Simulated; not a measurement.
# Trial structures of Hf₃GeW: starts and ends

All numbers below come from DFT PBE, scalar-relativistic, plane waves, PAW. Settings: cutoff 420 eV, Γ-centred meshes spaced at most about 0.3 Å⁻¹, and about 0.25 Å⁻¹ or finer for metals (2π included), Gaussian smearing. No spin polarisation in the final relaxations.

Each guess was relaxed in cell and atoms at zero pressure, within the symmetry of its start. Temperature and zero-point effects are left out. Coordination counts Hf or W atoms around Ge (for each partner element, those within 1.25 times its shortest distance or 1.15 times the sum of covalent radii, where it is the nearest in units of that sum or under 1.3; a plus sign parts groups by distance over the sum of covalent radii; the shortest distance is added where it exceeds 1.18 times the sum of covalent radii).

| guess | made from | start group | V start (Å³/atom) | end group | V end (Å³/atom) | coordination at the end | gap on mesh (eV) | E over the lowest end (meV/atom) |
| --- | --- | --- | --- | --- | --- | --- | --- | --- |
| 1 | Tb3InN type | Pm-3m | 18.7 | Pm-3m (antiperovskite) | 23.0 | Ge 6 | 0 | 522 |
| 2 | GaFe3As type | P-6m2 | 17.3 | P-6m2 | 22.2 | Ge 8 | 0 | 0 |
| 3 | Cr3GeN type | P-42_1m | 17.1 | P4/mbm | 23.8 | Ge 4+4 | 0 | 260 |
| 4 | Nd3InC type | Pm-3m | 20.1 | Pm-3m (antiperovskite) | 25.8 | Ge 12 from 3.6 Å | 0 | 634 |
| 5 | random cell | P-62m | 22.8 | ? | ? | ? | ? | ? |

Guess 5 as it starts:

```yaml
crystal:
  lattice:
    - [4.93411, 0.00000, 0.00000]
    - [-2.46705, 4.27306, 0.00000]
    - [0.00000, 0.00000, 5.40343]
  atoms:
    - { symbol: Hf, position: [0.54965, 0.00000, 0.00000] }
    - { symbol: Hf, position: [0.00000, 0.54965, 0.00000] }
    - { symbol: Hf, position: [0.45035, 0.45035, 0.00000] }
    - { symbol: Ge, position: [0.00000, 0.00000, 0.50000] }
    - { symbol: W, position: [0.00000, 0.00000, 0.00000] }
```

**Question.** Predict the end of this guess and its energy over the lowest end.

**Answer.** It ends in space group P6/mmm (No. 191), with a = 5.737 Å, c = 4.896 Å, 27.9 Å³/atom and no gap. It lies 0.65 eV/atom over the lowest end, above guess 4 and so the highest of the set. Counting Hf or W atoms around Ge, this end has Ge 2+12 and the lowest (guess 2) has Ge 8.

```cif
data_structure
_symmetry_space_group_name_H-M 'P 1'
_symmetry_Int_Tables_number 1
_cell_length_a 5.7373
_cell_length_b 5.7373
_cell_length_c 4.8959
_cell_angle_alpha 90.000
_cell_angle_beta 90.000
_cell_angle_gamma 120.000
_cell_volume 139.57
loop_
_atom_site_label
_atom_site_type_symbol
_atom_site_fract_x
_atom_site_fract_y
_atom_site_fract_z
_atom_site_occupancy
Hf1 Hf 0.50000 0.00000 0.00000 1
Hf2 Hf 0.00000 0.50000 0.00000 1
Hf3 Hf 0.50000 0.50000 0.00000 1
Ge1 Ge 0.00000 0.00000 0.50000 1
W1 W 0.00000 0.00000 0.00000 1
```

Formation energies are uncorrected and refer to the elements' standard structures at the same level.

**Question.** Is the lowest end bound against the elements?

**Answer.** No: its formation energy is +0.36 eV/atom. A positive value: parting into the elements would lower its energy.

For metals, differences of a few meV/atom aren't resolved. These runs have no spin–orbit coupling, which can matter for Hf and W. A magnetic state wasn't ruled out in cells without spin, among them Pm-3m at 25.8 Å³/atom. Cells relaxed within their symmetry can be saddle points. A lower structure may well exist outside this small set. Some candidate types were left out of the draw beforehand, so a known form may be missing.

Time and hardware: 5 of the runs behind this (PBE cell relaxation; inputs of 5 to 10 atoms) took 2.3 to 16 min of wall time each (median 6.7 min), on one thread of Arm Neoverse N1. Launch command: `dft run input.yaml --threads 1 --pin off --max-ram 2560MiB --backend cpu --events-out ev --progress --plain --runs-dir out`. The hosts were shared, so the times are rough. The program was a development build.
